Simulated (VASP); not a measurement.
Crystal: AgAu.

```
Ag Au
1.0
     2.91800    0.00000    0.00000
     0.00000    2.91800    0.00000
     0.00000    0.00000    4.18952
Ag Au
1 1
Direct
  0.00000 0.00000 0.00000
  0.50000 0.50000 0.50000
```

The cell was built by a generator and needn't be a form met in nature.

Base run:

| Quantity | Value |
| --- | --- |
| Program | VASP 6.6.1 |
| Functional | PBE |
| Potentials or basis | VASP PAW PBE potentials, release 64 (Ag, Au) |
| Cutoff | 520 eV |
| k mesh | 9 × 9 × 6 |
| Occupations | fermi-dirac, width 0.05 eV |
| Spin | no spin polarisation |

Its results: band gap on the k mesh none (metal or under the smearing width); pressure -0.1 GPa.

Q: The run is repeated on the same cell with these changes: functional from PBE to r2SCAN. What comes out?

A: Band gap on the k mesh none (metal or under the smearing width); pressure -3.0 GPa.

Caveats: the PAW data sets were made with another functional, which shifts forces and pressure a little (some runs).

Not every run made on this cell is shown here.

Wall time of the runs with 2 atoms in the input: PBE single point, 14 s; r2SCAN single point, 85 s. They ran on one MPI rank of Intel Xeon Platinum 8488C (Sapphire Rapids). The times give a sense of scale, and aren't a controlled comparison. The hosts were shared with other jobs, which can slow a run.
